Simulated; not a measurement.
The calculation used an electronic-structure code, DFT PBE, scalar-relativistic, plane waves, PAW. Cutoff 420 eV, Γ-centred meshes of about 0.25 Å⁻¹ or finer for metals and 0.3 Å⁻¹ for insulators (2π included), Gaussian smearing. No spin polarisation.

A search over trial structures of Sr2AlO gave this relaxed cell.

```xyz
8
Lattice="1.9680 -11.6518 0.0000 1.9680 11.6518 0.0000 0.0000 0.0000 4.3156" Properties=species:S:1:pos:R:3 pbc="T T T"
Sr    1.9680    9.5299    1.0789
Sr    1.9680    4.6311    1.0789
Sr    1.9680   -9.5299    3.2367
Sr    1.9680   -4.6311    3.2367
Al    1.9680   -0.7355    3.2367
Al    1.9680    0.7355    1.0789
O     1.9680    7.0146    1.0789
O     1.9680   -7.0146    3.2367
```

Wave vectors count in units of this cell's reciprocal vectors.

Task: Is this structure dynamically stable, and if not, what does it turn into?

Result: No. The phonons on a 2×2×2 q mesh of the computed 8-atom cell go imaginary, to 134i cm⁻¹ at q = (0.00, 0.00, 0.00). (Phonon run: 8×8×8 k mesh, Gaussian smearing of 0.10 eV.) With atoms moved at random and symmetry off, it falls by 34 meV/atom into C2/m (No. 12). Conventional cell: a = 22.420 Å, b = 4.201 Å, c = 4.617 Å, β = 91.0°. Around Sr on its first site lie 1 O at 2.45 Å, 6 Al at 3.36–3.45 Å, 2 Sr at 3.73 Å and 4 Sr at 4.20–4.22 Å; around Sr on its second site lie 3 O at 2.42–2.46 Å, 4 Sr at 3.54–3.73 Å, 1 Al at 3.72 Å, 2 O at 3.94 Å and 6 Sr at 4.20–4.33 Å; Al has 2 Al at 2.73–2.75 Å and 6 Sr at 3.36–3.45 Å; around O lie 4 Sr at 2.42–2.46 Å.

```cif
data_structure
_symmetry_space_group_name_H-M 'P 1'
_symmetry_Int_Tables_number 1
_cell_length_a 11.4049
_cell_length_b 11.4049
_cell_length_c 4.6171
_cell_angle_alpha 91.028
_cell_angle_beta 91.028
_cell_angle_gamma 21.226
_cell_volume 217.40
loop_
_atom_site_label
_atom_site_type_symbol
_atom_site_fract_x
_atom_site_fract_y
_atom_site_fract_z
_atom_site_occupancy
Sr1 Sr 0.91085 0.91085 0.24512 1
Sr2 Sr 0.69800 0.69800 0.17245 1
Sr3 Sr 0.08915 0.08915 0.75488 1
Sr4 Sr 0.30200 0.30200 0.82755 1
Al1 Al 0.46704 0.46704 0.74792 1
Al2 Al 0.53296 0.53296 0.25208 1
O1 O 0.80487 0.80487 0.10475 1
O2 O 0.19513 0.19513 0.89525 1
``` The phonon run warned that its eigensolver hadn't fully converged.

Phonons of metals hang on the k mesh and the smearing.

Wall times, where recorded: PBE cell relaxation (2 runs, 8 atoms), 1.9 to 3 min each on one thread; PBE phonon run, 23 min on 3 threads. They ran on AMD EPYC 9R45 (Zen 5). Launch command of the longest: `dft run input.yaml --threads 3 --pin off --max-ram 7680MiB --backend cpu --events-out ev --progress --plain --runs-dir out`. The times give a sense of scale, and aren't a controlled comparison. The hosts were shared, so the times are rough. The program was a development build.
